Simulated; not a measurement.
# V started on a Zn site in zincblende ZnSe, 64 atoms, charge +1

Theory: DFT, PBEsol, PAW, plane waves.

Command:

```sh
dft run in.yaml --threads 8 --pin off --max-ram 118750MiB --runs-dir r --events-out ev --progress --plain --backend cuda --devices 0, --max-vram 170GiB
```

The input less its lattice and atoms:

```yaml
crystal:
  symmetry: { detect: false }
kpoints:
  mp_grid: { grid: [1, 1, 1], shift: [0.25, 0.25, 0.25] }
hamiltonian:
  xc: pbesol
total_charge: 1
scf:
  occupations: { method: fermi_dirac, width: 0.01 }
relax:
  f_tol: 0.03
  max_steps: 80
  escape_saddle: false
  adjacent_minimum: "off"
output:
  forces: true
  eigenvalues: true
  populations: true
  charged_corrections: { epsilon: 8.6 }
```

Start:

```
Zn V Se
1.0
    11.26675    0.00000    0.00000
     0.00000   11.26675    0.00000
     0.00000    0.00000   11.26675
Zn V Se
31 1 32
Direct
  0.99692 0.99779 0.99987
  0.99878 0.00120 0.50186
  0.00308 0.50102 0.99997
  0.99856 0.49837 0.49856
  0.50011 0.00161 0.00207
  0.50099 0.99729 0.49952
  0.50164 0.50396 0.00013
  0.24806 0.24657 0.99816
  0.24960 0.25094 0.50120
  0.25009 0.74995 0.00542
  0.24769 0.74678 0.50129
  0.74889 0.24942 0.99928
  0.75137 0.24964 0.49920
  0.75048 0.75073 0.99996
  0.75070 0.74863 0.50263
  0.25395 0.99961 0.24885
  0.25169 0.00313 0.75029
  0.25217 0.50278 0.25183
  0.24872 0.49911 0.75214
  0.75049 0.99871 0.25198
  0.75414 0.00141 0.75028
  0.75061 0.50108 0.25010
  0.75399 0.49804 0.74885
  0.00062 0.24593 0.25044
  0.99916 0.25265 0.75140
  0.99896 0.74825 0.25267
  0.00026 0.74817 0.74926
  0.49871 0.24928 0.25207
  0.50182 0.24987 0.74895
  0.50115 0.74854 0.25077
  0.50058 0.75098 0.74914
  0.49843 0.49976 0.49934
  0.12640 0.12373 0.12245
  0.12405 0.12651 0.62539
  0.12646 0.62259 0.12668
  0.12291 0.62376 0.62562
  0.62501 0.12378 0.12359
  0.62471 0.12674 0.62714
  0.62502 0.62033 0.12605
  0.62777 0.62499 0.62482
  0.37579 0.37397 0.12571
  0.37507 0.37703 0.62767
  0.37572 0.87781 0.12769
  0.37212 0.87534 0.62396
  0.87031 0.37756 0.12635
  0.87578 0.37660 0.62346
  0.87511 0.87694 0.12391
  0.87425 0.87541 0.62790
  0.37676 0.12494 0.37527
  0.37277 0.12207 0.87504
  0.37417 0.62671 0.37499
  0.37558 0.62745 0.87333
  0.87547 0.12603 0.37893
  0.87422 0.12465 0.87579
  0.87453 0.62516 0.37702
  0.87709 0.62555 0.87617
  0.12343 0.37743 0.37601
  0.12801 0.37172 0.87479
  0.12590 0.87406 0.37395
  0.12412 0.87623 0.87585
  0.62536 0.37423 0.37857
  0.62656 0.37892 0.87715
  0.62503 0.87328 0.37544
  0.62342 0.87723 0.87509
```

Steps:

| step | energy less the first (eV) | largest force component (eV/Å) |
| --- | --- | --- |
| start | 0.000 | 0.666 |
| 1 | -0.371 | 0.205 |
| 2 | -0.394 | 0.309 |
| 3 | -0.428 | 0.037 |
| 4 | -0.430 | 0.018 |

A structure on the way, about -0.37 eV from the start:

```
Zn V Se
1.0
    11.26675    0.00000    0.00000
     0.00000   11.26675    0.00000
     0.00000    0.00000   11.26675
Zn V Se
31 1 32
Direct
  0.99879 0.99786 0.00032
  0.99953 0.00092 0.50142
  0.00067 0.50164 0.00072
  0.99971 0.49809 0.49903
  0.50157 0.00107 0.00155
  0.49989 0.99872 0.49990
  0.50134 0.50224 0.00052
  0.24794 0.24811 0.00003
  0.24860 0.24967 0.50032
  0.24923 0.75103 0.00265
  0.24817 0.74975 0.50262
  0.74940 0.24994 0.00002
  0.75085 0.24915 0.50013
  0.75089 0.75107 0.00021
  0.75013 0.74882 0.50128
  0.25231 0.99935 0.24926
  0.25256 0.00215 0.75201
  0.25108 0.50060 0.24989
  0.24894 0.50093 0.75264
  0.75006 0.99901 0.25045
  0.75341 0.00071 0.75114
  0.75224 0.50159 0.24759
  0.75157 0.49708 0.75046
  0.00125 0.24765 0.25084
  0.00035 0.25133 0.75139
  0.00016 0.74983 0.25252
  0.00091 0.74941 0.75019
  0.49655 0.24989 0.25012
  0.50322 0.24872 0.74897
  0.50206 0.75081 0.25099
  0.49854 0.75090 0.75161
  0.49915 0.49909 0.49943
  0.12473 0.12406 0.12508
  0.12546 0.12499 0.62619
  0.12563 0.62467 0.12605
  0.12399 0.62392 0.62523
  0.62482 0.12585 0.12588
  0.62556 0.12426 0.62518
  0.62456 0.62463 0.12579
  0.62214 0.62206 0.62288
  0.37470 0.37515 0.12404
  0.37699 0.37803 0.62461
  0.37601 0.87539 0.12611
  0.37427 0.87525 0.62513
  0.87476 0.37428 0.12612
  0.87519 0.37515 0.62490
  0.87555 0.87500 0.12570
  0.87440 0.87450 0.62604
  0.37478 0.12532 0.37575
  0.37577 0.12556 0.87566
  0.37647 0.62404 0.37746
  0.37475 0.62581 0.87610
  0.87453 0.12501 0.37612
  0.87541 0.12572 0.87615
  0.87488 0.62495 0.37593
  0.87503 0.62531 0.87470
  0.12538 0.37583 0.37515
  0.12570 0.37477 0.87597
  0.12546 0.87528 0.37549
  0.12510 0.87560 0.87505
  0.62344 0.37699 0.37766
  0.62436 0.37564 0.87569
  0.62559 0.87485 0.37637
  0.62486 0.87498 0.87488
```

End:

```xyz
64
Lattice="11.2667 0.0000 0.0000 0.0000 11.2667 0.0000 0.0000 0.0000 11.2667" Properties=species:S:1:pos:R:3 pbc="T T T"
Zn    0.0032    0.0010    0.0084
Zn    0.0009   11.2652    5.6407
Zn    0.0012    5.6338    0.0059
Zn    0.0056    5.6343    5.6417
Zn    5.6358   11.2655    0.0056
Zn    5.6367    0.0029    5.6419
Zn    5.6371    5.6346    0.0106
Zn    2.8170    2.8148    0.0114
Zn    2.7997    2.7978    5.6195
Zn    2.8165    8.4554    0.0082
Zn    2.8015    8.4728    5.6695
Zn    8.4573    2.8143    0.0088
Zn    8.4753    2.7995    5.6698
Zn    8.4574    8.4552    0.0086
Zn    8.4677    8.4653    5.6174
Zn    2.8174    0.0045    2.8222
Zn    2.8162    0.0012    8.4624
Zn    2.7995    5.6120    2.8045
Zn    2.8018    5.6626    8.4804
Zn    8.4574    0.0011    2.8215
Zn    8.4574    0.0022    8.4621
Zn    8.4756    5.6625    2.8064
Zn    8.4680    5.6097    8.4729
Zn    0.0062    2.8145    2.8219
Zn    0.0031    2.8143    8.4628
Zn    0.0030    8.4555    2.8218
Zn    0.0040    8.4553    8.4622
Zn    5.6138    2.7978    2.8050
Zn    5.6653    2.7991    8.4801
Zn    5.6647    8.4731    2.8066
Zn    5.6122    8.4654    8.4727
V     5.6190    5.6200    5.6243
Se    1.4086    1.4064    1.4134
Se    1.4108    1.4091    7.0497
Se    1.4108    7.0431    1.4155
Se    1.4056    7.0400    7.0469
Se    7.0444    1.4091    1.4157
Se    7.0422    1.4034    7.0465
Se    7.0424    7.0401    1.4104
Se    7.0001    6.9977    7.0051
Se    4.2275    4.2255    1.4104
Se    4.2524    4.2498    7.0269
Se    4.2252    9.8549    1.4182
Se    4.2290    9.8644    7.0481
Se    9.8567    4.2230    1.4183
Se    9.8665    4.2272    7.0475
Se    9.8601    9.8582    1.4142
Se    9.8532    9.8514    7.0500
Se    4.2274    1.4039    4.2326
Se    4.2250    1.4116    9.8611
Se    4.2500    7.0212    4.2550
Se    4.2292    7.0411    9.8717
Se    9.8563    1.4113    4.2298
Se    9.8603    1.4075    9.8654
Se    9.8667    7.0407    4.2341
Se    9.8534    7.0433    9.8578
Se    1.4060    4.2250    4.2321
Se    1.4136    4.2230    9.8615
Se    1.4135    9.8547    4.2298
Se    1.4095    9.8585    9.8651
Se    7.0216    4.2503    4.2572
Se    7.0431    4.2273    9.8710
Se    7.0429    9.8641    4.2342
Se    7.0454    9.8515    9.8578
```

The calculation finished and met its thresholds.

Time: 6.3 s of wall time on one NVIDIA GB200 with 8 processor threads, on a host shared with other runs; peak host memory 2.1 GiB.

(1) How much energy did the relaxation gain, and which atom moved most?

The run had no spin, and a state with a moment may lie lower. The one k point has no symmetry partners, which can distort the end along one axis.

## Answers

(1) 0.43 eV in 4 steps, from a start with small random displacements; atom 40 (Se) moved 0.09 Å, the median atom 0.04 Å (drift of the whole cell removed).
